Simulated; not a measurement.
**Forms of SnBi5O2: one energy to predict**

Level of theory: DFT PBE, scalar-relativistic, plane waves, PAW. All cells share a 420 eV cutoff and Γ-centred k meshes spaced at most about 0.3 Å⁻¹ (about 0.25 or finer for metals, 2π included). No spin polarisation.

All energies are static (0 K, no zero-point motion). Rows are sorted by volume; energies count from the lowest form computed. Coordination counts Bi or Sn atoms around O (for each partner element, those within 1.25 times its shortest distance or 1.15 times the sum of covalent radii, where it is the nearest in units of that sum or under 1.3; a plus sign parts groups by distance over the sum of covalent radii). The table shows 6 of 10 forms computed.

```
row    form    source  atoms  coordination  V (Å³/atom)  gap on mesh (eV)  ΔE (meV/atom)
  1   P-3m1  invented      8           O 3         25.6                 0              ?
  2    P4mm  invented      8           O 4         26.1                 0             34
  3  P6/mmm  invented      8           O 2         26.4                 0            392
  4    C2/m  invented      8           O 3         26.6                 0              0
  5   P-3m1  invented      8           O 4         30.7                 0            393
  6    P6mm  invented      8         O 1+3         31.1                 0            389
```

The cell of row 1:

```
Sn Bi O
1.0
     3.40368    0.00000    0.00000
    -1.70184    2.94767    0.00000
     0.00000    0.00000   20.43419
Sn Bi O
1 5 2
Direct
  0.00000 0.00000 0.00000
  0.66667 0.33333 0.20803
  0.33333 0.66667 0.79197
  0.33333 0.66667 0.34848
  0.00000 0.00000 0.50000
  0.66667 0.33333 0.65152
  0.33333 0.66667 0.04718
  0.66667 0.33333 0.95282
```

Q: Estimate the missing energy, and say where the row ranks.

A: 94 meV/atom, which puts it above row 2 and below row 6. Counting Bi or Sn atoms around O, row 1 and the lowest form (row 4) both have O 3.

An observed structure of this formula, if there is one, may be missing.

Spin–orbit coupling, which can matter for Bi, is left out. In C2/m, P4mm, P-3m1 at 25.6 Å³/atom, P6mm, P6/mmm and others an odd number of electrons in the primitive cell allows no gap without spin; a larger cell or a magnetic state could open one. Cells relaxed within their symmetry can be saddle points. Some structure types and database cells were kept out of the candidates from the start, so a known form may be missing.
